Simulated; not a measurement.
A run that asked for the observables at the nuclei.

```yaml
crystal:
  lattice:
    - [0.0, 8.1765, 8.1765]
    - [8.1765, 0.0, 8.1765]
    - [8.1765, 8.1765, 0.0]
  atoms:
    - { symbol: Al, position: [-0.0066507004, -0.0066507004, -0.0066507004] }
    - { symbol: Al, position: [-0.0066507004, -0.0066507004, 0.3532854346] }
    - { symbol: Al, position: [4.6144e-05, 4.6144e-05, 0.6666205227] }
    - { symbol: Al, position: [-0.0066507004, 0.3532854346, -0.0066507004] }
    - { symbol: Al, position: [-0.000606273, 0.3336677833, 0.3336677833] }
    - { symbol: Al, position: [-0.000606273, 0.3336677833, 0.6666040397] }
    - { symbol: Al, position: [4.6144e-05, 0.6666205227, 4.6144e-05] }
    - { symbol: Al, position: [-0.000606273, 0.6666040397, 0.3336677833] }
    - { symbol: Al, position: [4.6144e-05, 0.6666205227, 0.6666205227] }
    - { symbol: Al, position: [0.3532854346, -0.0066507004, -0.0066507004] }
    - { symbol: Al, position: [0.3336677833, -0.000606273, 0.3336677833] }
    - { symbol: Al, position: [0.3336677833, -0.000606273, 0.6666040397] }
    - { symbol: Al, position: [0.3336677833, 0.3336677833, -0.000606273] }
    - { symbol: Al, position: [0.3333333333, 0.3333333333, 0.3333333333] }
    - { symbol: Al, position: [0.3336677833, 0.3336677833, 0.6666040397] }
    - { symbol: Al, position: [0.3336677833, 0.6666040397, -0.000606273] }
    - { symbol: Al, position: [0.3336677833, 0.6666040397, 0.3336677833] }
    - { symbol: Al, position: [0.3330489797, 0.6667614512, 0.6667614512] }
    - { symbol: Al, position: [0.6666205227, 4.6144e-05, 4.6144e-05] }
    - { symbol: Al, position: [0.6666040397, -0.000606273, 0.3336677833] }
    - { symbol: Al, position: [0.6666205227, 4.6144e-05, 0.6666205227] }
    - { symbol: Al, position: [0.6666040397, 0.3336677833, -0.000606273] }
    - { symbol: Al, position: [0.6666040397, 0.3336677833, 0.3336677833] }
    - { symbol: Al, position: [0.6667614512, 0.3330489797, 0.6667614512] }
    - { symbol: Al, position: [0.6666205227, 0.6666205227, 4.6144e-05] }
    - { symbol: Al, position: [0.6667614512, 0.6667614512, 0.3330489797] }
    - { symbol: Al, position: [0.6667614512, 0.6667614512, 0.6667614512] }
    - { symbol: Sb, position: [0.0833333333, 0.0833333333, 0.0833333333] }
    - { symbol: P, position: [0.0838899421, 0.0838899421, 0.4192359557] }
    - { symbol: P, position: [0.0838899421, 0.0838899421, 0.7463174934] }
    - { symbol: P, position: [0.0838899421, 0.4192359557, 0.0838899421] }
    - { symbol: P, position: [0.0832829655, 0.4166834559, 0.4166834559] }
    - { symbol: P, position: [0.0838899421, 0.4192359557, 0.7463174934] }
    - { symbol: P, position: [0.0838899421, 0.7463174934, 0.0838899421] }
    - { symbol: P, position: [0.0838899421, 0.7463174934, 0.4192359557] }
    - { symbol: P, position: [0.0830349151, 0.7500994728, 0.7500994728] }
    - { symbol: P, position: [0.4192359557, 0.0838899421, 0.0838899421] }
    - { symbol: P, position: [0.4166834559, 0.0832829655, 0.4166834559] }
    - { symbol: P, position: [0.4192359557, 0.0838899421, 0.7463174934] }
    - { symbol: P, position: [0.4166834559, 0.4166834559, 0.0832829655] }
    - { symbol: P, position: [0.4166834559, 0.4166834559, 0.4166834559] }
    - { symbol: P, position: [0.4168779834, 0.4168779834, 0.7497886833] }
    - { symbol: P, position: [0.4192359557, 0.7463174934, 0.0838899421] }
    - { symbol: P, position: [0.4168779834, 0.7497886833, 0.4168779834] }
    - { symbol: P, position: [0.4168779834, 0.7497886833, 0.7497886833] }
    - { symbol: P, position: [0.7463174934, 0.0838899421, 0.0838899421] }
    - { symbol: P, position: [0.7463174934, 0.0838899421, 0.4192359557] }
    - { symbol: P, position: [0.7500994728, 0.0830349151, 0.7500994728] }
    - { symbol: P, position: [0.7463174934, 0.4192359557, 0.0838899421] }
    - { symbol: P, position: [0.7497886833, 0.4168779834, 0.4168779834] }
    - { symbol: P, position: [0.7497886833, 0.4168779834, 0.7497886833] }
    - { symbol: P, position: [0.7500994728, 0.7500994728, 0.0830349151] }
    - { symbol: P, position: [0.7497886833, 0.7497886833, 0.4168779834] }
    - { symbol: P, position: [0.7500994728, 0.7500994728, 0.7500994728] }
kpoints:
  mp_grid: { grid: [2, 2, 2] }
scf:
  occupations: { method: fermi_dirac, width: 0.01 }
hamiltonian:
  xc: r2scan
  pseudopotentials: { kind: paw }
output:
  forces: true
  stress: true
  populations: true
  efg:
    quadrupole_moments_barn: { Al: 0.1466, Sb: -0.543 }
    contact_densities: true
```

```sh
dft run input.yaml --threads 1 --pin off --max-ram 3072MiB --backend cpu --events-out ev --progress --plain --runs-dir out
```

(1) How does the run end?

Answers

(1) It stops for lack of memory under the cap. The program says:

```
memory limit exceeded: the `energy derivatives` phase needs 3.13 GiB against the run's memory maximum of 3.00 GiB; largest carriers: converged xc re-evaluation 1.08 GiB, ion tables 0.94 GiB, unmodelled-tail allowance 0.28 GiB, density mixer 0.21 GiB, wavefunctions 0.21 GiB …
```

Run time: the run behind this (54 atoms in its input) lasted 1.8 s of wall time on one thread of AMD EPYC 9R45 (Zen 5). The host was shared, so the time is rough. The program was a development build.
